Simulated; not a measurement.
Method: DFT PBE, scalar-relativistic, plane waves, PAW. All cells share a 420 eV cutoff and Γ-centred k meshes spaced at most about 0.3 Å⁻¹ (about 0.25 or finer for metals, 2π included). No spin polarisation.

All energies are static (0 K, no zero-point motion).

Task: Order these relaxed structures of Sn3C2 by energy, lowest first, with the energy over the lowest of them.
1.

```
CELL_PARAMETERS angstrom
3.33415 0.00000 0.00000
0.00000 3.33415 0.00000
0.00000 0.00000 8.00380
ATOMIC_POSITIONS crystal
Sn 0.00000 0.00000 0.50000
Sn 0.00000 0.50000 0.15047
Sn 0.50000 0.00000 0.84953
C 0.00000 0.50000 0.84952
C 0.50000 0.00000 0.15048
```

2.

```
CELL_PARAMETERS angstrom
6.67772 0.00000 0.00000
-3.33886 5.78307 0.00000
0.00000 0.00000 2.71502
ATOMIC_POSITIONS crystal
Sn 0.50000 0.00000 0.00000
Sn 0.00000 0.50000 0.00000
Sn 0.50000 0.50000 0.00000
C 0.00000 0.00000 0.25158
C 0.00000 0.00000 0.74842
```

3.

```
CELL_PARAMETERS angstrom
3.45877 0.00000 0.00000
-1.72938 2.99538 0.00000
0.00000 0.00000 8.22734
ATOMIC_POSITIONS crystal
Sn 0.00000 0.00000 0.00000
Sn 0.33333 0.66667 0.66847
Sn 0.66667 0.33333 0.33153
C 0.33333 0.66667 0.17500
C 0.66667 0.33333 0.82500
```

Result: 2 (0 meV/atom), 3 (257 meV/atom), 1 (458 meV/atom). Forms: cell 2 P6/mmm; cell 3 P-3m1; cell 1 P-4m2. Counting C atoms around Sn (those within 1.25 times the shortest such distance or 1.15 times the sum of covalent radii, 1.27 where that leaves under three; a plus sign parts nearer from farther groups; the shortest distance is added where it exceeds 1.18 times the sum of covalent radii; a slash parts the counts of unlike sites): cell 2 has Sn 4+4 from 3.4 Å; cell 3 has Sn 3/6; cell 1 has Sn 4 from 3.3 Å/5. Cell 2 holds C–C chains (shortest 1.35 Å) (bonds between like non-metal atoms; other contacts aren't counted). All come from invented guesses. Even the lowest of the cells shown lies +0.77 eV/atom against the elements.

Cells relaxed within their symmetry can be saddle points. Some types were kept out of the candidates beforehand, so the set may lack a known form.
